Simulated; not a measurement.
Start of a relaxation of Zn₂GeN₃:

Space group Cmmm (No. 65). a = 4.910 Å, b = 8.212 Å, c = 3.839 Å, α = 90.00°, β = 90.00°, γ = 90.00°
```
atom  site  symmetry       x       y       z
  Zn    4f     ..2/m  0.2500  0.2500  0.5000
  Ge    2b       mmm  0.5000  0.0000  0.0000
   N    4i       m2m  0.5000  0.3389  0.0000
   N    2d       mmm  0.0000  0.0000  0.5000
```

All numbers below come from an electronic-structure code, DFT PBE, scalar-relativistic, plane waves, PAW. Cutoff 420 eV, Gaussian smearing, Γ-centred meshes. Cell and atoms relax first on a coarse mesh and then on a finer one. In between, the cell is made exact in the group found at 0.06 Å. In metals the finer mesh still leaves noise of several meV/atom or more. The steps can't lower the symmetry of their start. No spin polarisation.

A guess keeps its type if space group and coordination stay and the shape of the cell changes little (axis ratios within about 15 %, angles within 6°); the volume may change.

Question: Does it keep its structure type, or change into something else?

Answer: It doesn't keep its type. The symmetry stays Cmmm (No. 65). The volume per atom shrinks by 2.3 %, from 12.9 to 12.6 Å³. The shortest distance goes from 2.33 Å (N–N) to 1.77 Å (Ge–N). Counting neighbours within 15 % of an atom's shortest distance, the start has Ge 18, N 7/8, Zn 8 and the end Ge 2, N 1/10, Zn 4. In detail, at the end Zn has 4 N at 2.09 Å, 2 Zn at 2.54 Å and 2 N at 2.75 Å; around Ge lie 2 N at 1.77 Å and 4 N at 2.96 Å; N on a site of symmetry m2m is surrounded by 1 Ge at 1.77 Å and 4 Zn at 2.09 Å; 1 more site not described.

```
CELL_PARAMETERS angstrom
2.54073 -4.87169 0.00000
2.54073 4.87169 0.00000
0.00000 0.00000 3.05370
ATOMIC_POSITIONS crystal
Zn 0.00000 0.50000 0.50000
Zn 0.50000 0.00000 0.50000
Ge 0.50000 0.50000 0.00000
N 0.31795 0.68205 0.00000
N 0.68205 0.31795 0.00000
N 0.00000 0.00000 0.50000
```

The last run used an 8×8×12 mesh (in the run's order of axes) for its 6-atom cell and Gaussian smearing of 0.10 eV. An odd number of electrons in the primitive cell allows no gap without spin; a larger cell or a magnetic state could open one. A structure relaxed within its symmetry needn't be a true minimum. Another cell of Zn2GeN3 relaxed alike, in Amm2, lies 0.76 eV/atom lower, so this cell isn't the stable form at this level.

In counts of neighbours, a slash parts the counts of unlike sites.

Wall-clock times with 6 atoms in the input, where recorded: PBE single point, 1.8 s; PBE cell relaxation (4 runs), 11 to 84 s each. They ran on one thread of Intel Xeon 6975P-C (Granite Rapids). Launch command: `dft run input.yaml --threads 1 --pin off --max-ram 2560MiB --backend cpu --events-out ev --progress --plain --runs-dir out`. This isn't a like-for-like benchmark. The hosts were shared, and the program was a development build.
